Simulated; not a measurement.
Crystal: YCu.

```
Y Cu
1.0
     0.00000    2.87800    2.87800
     2.87800    0.00000    2.87800
     2.87800    2.87800    0.00000
Y Cu
1 1
Direct
  0.50000 0.50000 0.50000
  0.00000 0.00000 0.00000
```

The cell was built by a generator and needn't be a form met in nature.

Base run:

```yaml
Program: an electronic-structure code
Functional: BLYP
Potentials_or_basis: built-in PAW
Cutoff: 420 eV
Density_cutoff: 1680 eV
k_mesh: 8 × 8 × 8
Occupations: fermi-dirac, width 0.05 eV
Spin: no spin polarisation
```

Its results: band gap on the k mesh none (metal or under the smearing width); pressure 2.4 GPa.

Problem. The run is repeated on the same cell with these changes: functional from BLYP to r2SCAN; cutoff from 420 eV to 500 eV; density cutoff from 1680 eV to 2000 eV. What comes out?

Solution. Band gap on the k mesh none (metal or under the smearing width); pressure -0.8 GPa.

Caveats: the PAW data sets come from PBE, with cores solved anew for the run's functional, which leaves a small shift of forces and pressure; the potentials were made for another functional, which shifts forces and pressure (some runs).

Not every run made on this cell is shown here.

Wall time of the runs with 2 atoms in the input: BLYP band structure, 1.9 s; r2SCAN band structure, 4.3 s. They ran on 2 threads of Arm Neoverse V2. Each time covers all that its run computed. The hosts were shared with other jobs. The program was a development build.
